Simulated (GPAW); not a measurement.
A calculation with GPAW 26.7.0 of AlP (ASE script, structure typed inline):

The input run.py:

```python
from ase import Atoms
from ase.dft.bandgap import bandgap
from ase.io import write
from ase.units import Bohr, GPa
from gpaw import GPAW, PW
from gpaw.elf import elf_from_dft_calculation

atoms = Atoms(['Al', 'P'],
              cell=[[3.11911, 0.0, 0.0],
                    [0.0, 3.11911, 0.0],
                    [0.0, 0.0, 3.11911]],
              scaled_positions=[[0.0, 0.0, 0.0],
                                [0.5, 0.5, 0.5]],
              pbc=True)

calc = GPAW(mode=PW(600),
            xc='PBE',
            kpts={'size': (9, 9, 9), 'gamma': True},
            occupations={'name': 'fermi-dirac', 'width': 0.05},
            nbands=11,
            convergence={'density': 1e-05, 'energy': 1e-05},
            maxiter=150,
            txt='gpaw.txt')
atoms.calc = calc
energy = atoms.get_potential_energy()
forces = atoms.get_forces()
stress = atoms.get_stress()
calc.write('gs.gpw')
write('result.traj', atoms)
print(f'Energy: {energy:.6f} eV')
print('Forces (eV/A):')
print(forces.round(4))
print('Stress (GPa):', (stress / GPa).round(3))
print('Fermi level:', round(calc.get_fermi_level(), 4), 'eV')
print(f'Gap: {bandgap(calc)[0]:.4f} eV, direct: {bandgap(calc, direct=True)[0]:.4f} eV')

# fields on the real-space grid
write('density.cube', atoms, data=calc.get_pseudo_density() * Bohr**3)
write('potential.cube', atoms, data=calc.get_electrostatic_potential())
write('elf.cube', atoms, data=elf_from_dft_calculation(calc).data)
```

Potentials or basis: GPAW PAW data sets (gpaw-data 1.2.1), pw.

The run is started by

```bash
$ OMP_NUM_THREADS=1 python run.py
```

The cell was built by a generator and needn't be a form met in nature.

Task: Write the same calculation in another form: native input, Cartesian positions.

Result: As run:

Contents of run.py:

```python
from ase.io import read
from gpaw import PW
from gpaw.dft import DFT

atoms = read('AlP.xyz')

dft = DFT(atoms,
          mode=PW(600),
          xc='PBE',
          kpts={'size': (9, 9, 9), 'gamma': True},
          occupations={'name': 'fermi-dirac', 'width': 0.05},
          nbands=11,
          convergence={'density': 1e-05, 'energy': 1e-05},
          maxiter=150,
          txt='gpaw.txt')
print(f'Energy: {dft.calculate_energy():.6f} eV')
print('Forces (eV/A):')
print(dft.calculate_forces().round(4))
print('Stress (eV/A^3):', dft.calculate_stress().round(6))
dft.write_gpw_file('gs.gpw')
```

Contents of AlP.xyz:

```xyz
2
Lattice="3.1191100000 0.0000000000 0.0000000000 0.0000000000 3.1191100000 0.0000000000 0.0000000000 0.0000000000 3.1191100000" Properties=species:S:1:pos:R:3 pbc="T T T"
Al     0.0000000000      0.0000000000      0.0000000000
P      1.5595550000      1.5595550000      1.5595550000
```

Potentials or basis: GPAW PAW data sets (gpaw-data 1.2.1), pw.

Command:

```console
$ OMP_NUM_THREADS=1 python run.py
```

Both were run:

|  | ASE script, structure typed inline | native input, Cartesian positions |
| --- | --- | --- |
| Pressure | 0.5 GPa | 0.5 GPa |
| Band gap on the k mesh | none (metal or under the smearing width) | none (metal or under the smearing width) |

Keys that steer only the numerical path or the files written may differ.

Cost: of two timed runs behind this (PBE single point; inputs of 2 atoms), the shorter took 6.5 s of wall time and the longer 6.7 s, on one thread of Arm Neoverse V2. The hosts were shared, so the times are rough.
